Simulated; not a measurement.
ZnBr2 (P2_1) at 2 levels of theory

One geometry, relaxed with PBE; plane waves with PAW potentials, scalar-relativistic. No spin polarisation. Gaps are the least over mesh and band path; pressure is positive in compression.

```
Zn Br
1.0
     7.84715    0.00000    0.00000
     0.00000    6.61560    0.00000
    -1.20487    0.00000    7.79478
Zn Br
4 8
Direct
  0.95730 0.22418 0.65220
  0.04270 0.72418 0.34780
  0.35890 0.02207 0.05325
  0.64110 0.52207 0.94675
  0.11553 0.37694 0.44185
  0.88447 0.87694 0.55815
  0.11908 0.24635 0.94277
  0.67275 0.37129 0.66747
  0.32725 0.87129 0.33253
  0.88092 0.74635 0.05723
  0.59957 0.25891 0.15078
  0.40043 0.75891 0.84922
```

```
level  cutoff (eV)  k mesh  gap (eV)  pressure (GPa)
  PBE          420   4×4×4      3.10             0.0
```

Q: What comes out on the same cell with r2SCAN?

A:
| level | cutoff (eV) | k mesh | gap (eV) | pressure (GPa) |
| --- | --- | --- | --- | --- |
| r2SCAN | 500 | 4×4×4 | 3.68 | -1.3 |

The cell was found from a structure generator's guess, not taken from experiment.

Wall time of the runs with 12 atoms in the input, where recorded: PBE cell relaxation, 13 s; PBE single point, 45 s; r2SCAN single point, 97 s. They ran on 4 threads of AMD EPYC 9R45 (Zen 5). Each time covers all that its run computed. The hosts were shared, so the times are rough. The program was a development build.
